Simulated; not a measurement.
# Mo5W: balancing the decomposition

Level of theory: DFT PBE, scalar-relativistic, plane waves, PAW. All cells share a 420 eV cutoff and Γ-centred k meshes spaced at most about 0.3 Å⁻¹ (about 0.25 or finer for metals, 2π included). No spin polarisation.

Energies over the elements count from the elements' standard structures at the same level, with no fitted energy shifts.

These are static total energies at zero pressure. Spin–orbit coupling, which can matter for W, is left out.

A trial structure of Mo5W (reached from: Mo and W ordered on fcc sites; relaxed: space group P-3m1 (No. 164), a = 3.005 Å, c = 12.494 Å) has a formation energy of 0.377 eV/atom. At its composition the lowest mixture among the elements and 1 reference phase computed alike (others may be missing) consists of these:

```
     phase             source  ΔE_f (eV/atom)
Mo (solid)            element           0.000
MoW (Cmmm)  Materials Project          -0.002
```

Problem. Write the balanced decomposition and find its energy per atom, per formula unit and per mole of formula units.

Solution. Balancing Mo and W gives Mo5W → 4 Mo + MoW. The left side holds 6 atoms, and the products take 4/6 (Mo) and 2/6 (MoW) of them. The mixture therefore lies at 4/6 × (0.000) + 2/6 × (-0.002) = -0.001 eV/atom. The reaction energy is -0.001 − (0.377) = -0.378 eV/atom. Times 6 atoms that is -2.268 eV per Mo5W, and times 96.485 it is -219 kJ per mole of Mo5W. Decomposition is downhill, so the trial structure is unstable against this mixture.
